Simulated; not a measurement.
Method: DFT PBE, scalar-relativistic, plane waves, PAW. Cutoff 420 eV, Γ-centred meshes of about 0.25 Å⁻¹ or finer for metals and 0.3 Å⁻¹ for insulators (2π included), Gaussian smearing. No spin polarisation.

These are static total energies at zero pressure.

Two forms of InAg₄Cl₃ were relaxed alike.

A.

```
In Ag Cl
1.0
     7.27051    0.00000    0.00000
    -3.63525    6.29644    0.00000
     0.00000    0.00000    6.15405
In Ag Cl
1 4 3
Direct
  0.00000 0.00000 0.45482
  0.79736 0.20264 0.13806
  0.79736 0.59473 0.13806
  0.40527 0.20264 0.13806
  0.66667 0.33333 0.49315
  0.83923 0.16077 0.73652
  0.83923 0.67846 0.73652
  0.32154 0.16077 0.73652
```

B.

```
In Ag Cl
1.0
     3.00329    1.73395    6.81413
    -3.00329    1.73395    6.81413
     0.00000   -3.46790    6.81413
In Ag Cl
1 4 3
Direct
  0.91462 0.91462 0.91462
  0.62976 0.09080 0.62976
  0.09080 0.62976 0.62976
  0.62976 0.62976 0.09080
  0.67340 0.67340 0.67340
  0.35761 0.35761 0.35761
  0.55241 0.55241 0.55241
  0.15232 0.15232 0.15232
```

Problem. Which is lower in energy, and by how much?

Solution. B is lower, by 4 meV/atom. A has space group P3m1 (No. 156), 35.2 Å³/atom and a gap of 0.95 eV on its mesh; B has space group R3m (No. 160), 26.6 Å³/atom and a gap of 1.39 eV. Counting Cl atoms around Ag and In (those within 1.25 times the shortest such distance or 1.15 times the sum of covalent radii; a plus sign parts nearer from farther groups; the shortest distance is added where it is long for a bond; a slash parts the counts of unlike sites), A has In 3, Ag 1/3 and B has In 3+6 from 3.5 Å, Ag 1/2+2. The denser one is the lower, and pressure would at first widen the difference. Both come from trial cells of a structure search, whose lowest cell (R3m, 30.6 Å³/atom) lies 75 meV/atom below the lower of the two.

Kohn–Sham gaps at this level usually fall short of measured ones. Cells relaxed within their symmetry can be saddle points. Some structure types and database cells were kept out of the candidates from the start, so a known form may be missing.

Timing: 3 of the runs behind this (PBE cell relaxation; inputs of 8 atoms) needed 83 s to 3.2 min of wall time each, on one thread of Arm Neoverse V2. Launch command: `dft run input.yaml --threads 1 --pin off --max-ram 2560MiB --backend cpu --events-out ev --progress --plain --runs-dir out`. The hosts were shared, so the times are rough. The program was a development build.
